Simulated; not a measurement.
## Is this MnI₂ structure a true minimum?

The cell was reached from a generator's guess, though it ends in a space group that the part of the Crystallography Open Database at hand lists for this formula.

The calculation used DFT PBE, scalar-relativistic, plane waves, PAW. Settings: cutoff 420 eV, Γ-centred mesh 6×6×4 on the computed 3-atom cell, Gaussian smearing of 0.02 eV; collinear spin from starting moments 4.9 0.1 0.1 μB.

The cell below (3 atoms, space group P-3m1 (No. 164)) is relaxed within its symmetry.

```yaml
crystal:
  lattice:
    - [4.16355, 0.00000, 0.00000]
    - [-2.08177, 3.60574, 0.00000]
    - [0.00000, 0.00000, 7.56235]
  atoms:
    - { symbol: Mn, position: [0.00000, 0.00000, 0.00000] }
    - { symbol: I, position: [0.66667, 0.33333, 0.21810] }
    - { symbol: I, position: [0.33333, 0.66667, 0.78190] }
```

For the test a repeat of it with 6 atoms (edges 4.16, 4.16, 15.12 Å) was strained at random (σ = 1.5 % a component), the atoms were moved at random (σ = 0.05 Å), and all was relaxed again on a coarse 6×6×1 mesh (in the run’s order of axes) with 0.10 eV smearing, with no symmetry imposed.

No dispersion correction is applied, so the spacing and binding between layers, chains or molecules are poorly described. These runs have no spin–orbit coupling, which can matter for I. No Hubbard U is applied to the 3d shell of Mn. The magnetic state reached may not be the lowest.

**Question.** Does it come back?

**Answer.** It returns, within 1 meV/atom of the unmoved cell on that mesh and with the same symmetry when read at 0.1 Å (P1 at 0.01 Å, so small strains and shifts remain). So it is stable against the distortions that fit this cell and that this random move excites. Modes that don't fit the cell aren't tested.

Wall-clock times, where recorded: PBE single point (6 atoms), 15 s; PBE cell relaxation (2 runs, 3 to 6 atoms), 24 s to 4.2 min each. They ran on one thread of Arm Neoverse V2. Launch command: `dft run input.yaml --threads 1 --pin off --max-ram 2560MiB --backend cpu --events-out ev --progress --plain --runs-dir out`. Each time covers all that its run computed. The hosts were shared, and the program was a development build.
